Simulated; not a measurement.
# Polymorphs of Cd₄P

Level of theory: DFT PBE, scalar-relativistic, plane waves, PAW. Settings: cutoff 420 eV, Γ-centred meshes spaced at most about 0.3 Å⁻¹, and about 0.25 Å⁻¹ or finer for metals (2π included), Gaussian smearing. No spin polarisation.

Energies over the elements count from the elements' standard structures at the same level, with no fitted energy shifts. The references include black phosphorus.

These are static total energies at zero pressure. Larger cells and other orderings weren't all tried, so the list isn't exhaustive. The reference form of P is held partly by dispersion forces, which this level lacks.

Invented guesses were relaxed alike, and ends that match in structure were merged. ΔE counts from the first row. Coordination counts Cd atoms around P (those within 1.25 times the shortest such distance or 1.15 times the sum of covalent radii; a plus sign parts nearer from farther groups).

```csv
#,reached from,type and space group,atoms,Å³/atom,coordination,ΔE (meV/atom),gap on mesh (eV)
1,"a relaxed cell, shaken at random and relaxed again",P-1 (No. 2),10,23.1,P 6+1,0,0.00
2,OsCl4 type (Cmmm),Cmmm (No. 65),5,24.2,P 6,53,0.00
3,random cell,Fd-3m (No. 227),10,25.1,P 4,71,0.00
4,random cell,P-4m2 (No. 115),5,22.4,P 8,112,0.00
5,random cell,P4/nmm (No. 129),10,24.2,P 5,123,0.00
6,PbF4 type (I4/mmm),I4/mmm (No. 139),5,25.1,P 6,133,0.00
7,random cell,Pm-3m (No. 221),5,28.8,P 6,230,0.00
```

The lowest: Space group P-1 (No. 2), triclinic, a = 4.804 Å, b = 6.501 Å, c = 8.297 Å, α = 70.2°, β = 88.7°, γ = 72.3°. Around Cd on its first site lie 2 P at 2.73–2.77 Å and 5 Cd at 3.04–3.30 Å; Cd on its second site has 2 P at 2.77–2.81 Å, 4 Cd at 2.92–3.13 Å and 3 Cd at 3.30–3.48 Å; Cd on its third site is surrounded by 1 P at 2.72 Å, 6 Cd at 2.95–3.12 Å and 1 Cd at 3.30 Å; around Cd on its fourth site lie 1 P at 2.65 Å, 5 Cd at 2.92–3.13 Å, 1 P at 3.11 Å and 1 Cd at 3.30 Å; P is surrounded by 6 Cd at 2.65–2.81 Å and 1 Cd at 3.11 Å. Its energy over the elements is +0.05 eV/atom. A positive value: parting into the elements would lower its energy. An observed structure of this formula, if there is one, may be missing.

Space group P-1 (No. 2). a = 4.804 Å, b = 6.501 Å, c = 8.297 Å, α = 70.23°, β = 88.67°, γ = 72.30°
```csv
atom,site,symmetry,x,y,z
Cd,2i,1,0.8871,0.7302,0.5484
Cd,2i,1,0.9500,0.7311,0.0852
Cd,2i,1,0.4951,0.6301,0.3154
Cd,2i,1,0.5172,0.7159,0.8516
P,2i,1,0.9701,0.9827,0.7426
```

The second: Space group Cmmm (No. 65), orthorhombic, a = 6.565 Å, b = 9.469 Å, c = 3.893 Å. Around Cd on a site of symmetry 2mm lie 2 P at 2.69 Å, 1 Cd at 2.85 Å and 4 Cd at 3.17 Å; Cd on a site of symmetry m2m has 1 P at 2.68 Å and 6 Cd at 3.17–3.34 Å; around P lie 6 Cd at 2.68–2.69 Å. Counting Cd atoms around P, the first has P 6+1 and the second has P 6. Cells relaxed within their symmetry can be saddle points. Some types were kept out of the candidates beforehand, so the set may lack a known form.
